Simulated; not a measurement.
# LaPt2Si2: the cost of one run

Method: DFT r²SCAN, scalar-relativistic, plane waves, PAW (the target; the first runs use scalar-relativistic PBE).

1 further run of the same task is left out (it didn't finish).

## (1) Starting point

The structure is tetragonal, space group I4/mmm (No. 139). The conventional cell has a = 4.115 Å, b = 4.115 Å, c = 10.776 Å, α = 90.00°, β = 90.00°, γ = 90.00°. La (site symmetry 4/mmm) is surrounded by 8 Si at 3.21 Å and 8 Pt at 3.39 Å. Pt (site symmetry -4m2) has 4 Si at 2.45 Å as nearest neighbours. Si (site symmetry 4mm) has 4 Pt at 2.45 Å and 1 Si at 2.72 Å and 4 La at 3.21 Å as nearest neighbours.

Coordinates:

```
CELL_PARAMETERS angstrom
-2.05736 2.05736 5.38783
2.05736 -2.05736 5.38783
2.05736 2.05736 -5.38783
ATOMIC_POSITIONS crystal
La 0.00000 0.00000 0.00000
Pt 0.75000 0.25000 0.50000
Pt 0.25000 0.75000 0.50000
Si 0.37400 0.37400 0.00000
Si 0.62600 0.62600 0.00000
```

## (2) Relaxing cell and atoms (PBE, 6×6×6 mesh)

input.yaml

```yaml
crystal:
  lattice:
    - [-2.0573570188, 2.0573570188, 5.3878310046]
    - [2.0573570188, -2.0573570188, 5.3878310046]
    - [2.0573570188, 2.0573570188, -5.3878310046]
  atoms:
    - { symbol: La, position: [0.0, 0.0, 0.0] }
    - { symbol: Pt, position: [0.75, 0.25, 0.5] }
    - { symbol: Pt, position: [0.25, 0.75, 0.5] }
    - { symbol: Si, position: [0.374, 0.374, 0.0] }
    - { symbol: Si, position: [0.626, 0.626, 0.0] }
basis:
  ecutwfc: 420
  ecutrho_ratio: 4
kpoints:
  mp_grid: { grid: [6, 6, 6] }
hamiltonian:
  xc: pbe
scf:
  occupations: { method: gaussian, width: 0.05 }
output:
  forces: true
  stress: true
  eigenvalues: true
relax:
  f_tol: 0.03
  max_steps: 60
  cell: { stress_tol: 0.3 }
```

The run is started by

```console
> dft run input.yaml --threads 4 --pin off --max-ram 8192MiB --backend cpu --events-out ev --progress --plain --runs-dir out
```

What time and memory should one allow on 4 threads of Intel Xeon Platinum 8488C (Sapphire Rapids), shared host?

About 8 s, with a peak of 0.55 GiB.
